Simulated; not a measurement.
All numbers below come from an electronic-structure code, DFT PBE, scalar-relativistic, plane waves, PAW. All cells share a 420 eV cutoff and Γ-centred k meshes spaced at most about 0.3 Å⁻¹ (about 0.25 or finer for metals, 2π included). No spin polarisation.

All energies are static (0 K, no zero-point motion).

Question: Which of these relaxed structures of La₂Ge₂W is the lowest in energy?
A.

```
CELL_PARAMETERS angstrom
-2.06645 2.06645 6.75030
2.06645 -2.06645 6.75030
2.06645 2.06645 -6.75030
ATOMIC_POSITIONS crystal
La 0.25000 0.75000 0.50000
La 0.75000 0.25000 0.50000
Ge 0.41445 0.41445 0.00000
Ge 0.58555 0.58555 0.00000
W 0.00000 0.00000 0.00000
```

B.

```
CELL_PARAMETERS angstrom
4.65485 0.00000 0.00000
-2.32743 4.03122 0.00000
0.00000 0.00000 8.72161
ATOMIC_POSITIONS crystal
La 0.00000 0.00000 0.20337
La 0.00000 0.00000 0.79663
Ge 0.33333 0.66667 0.50000
Ge 0.66667 0.33333 0.50000
W 0.00000 0.00000 0.50000
```

C.

```
CELL_PARAMETERS angstrom
4.43636 0.00000 0.00000
-2.21818 3.84200 0.00000
0.00000 0.00000 8.39311
ATOMIC_POSITIONS crystal
La 0.66667 0.33333 0.27686
La 0.33333 0.66667 0.72315
Ge 0.66667 0.33333 0.90455
Ge 0.33333 0.66667 0.09545
W 0.00000 0.00000 0.00000
```

Answer: C. The next of these, B, lies 0.48 eV/atom higher. Forms: C P-3m1; B P6/mmm; A I4/mmm. Counting Ge atoms around La and W (those within 1.25 times the shortest such distance or 1.15 times the sum of covalent radii, 1.27 where that leaves under three): C has La 4, W 6; B has La 6, W 6; A has La 4, W 8. A holds Ge–Ge pairs (shortest 2.31 Å) (bonds between like non-metal atoms; other contacts aren't counted). All come from invented guesses.

These runs have no spin–orbit coupling, which can matter for W. Cells relaxed within their symmetry can be saddle points. Some structure types and database cells were kept out of the candidates from the start, so a known form may be missing.
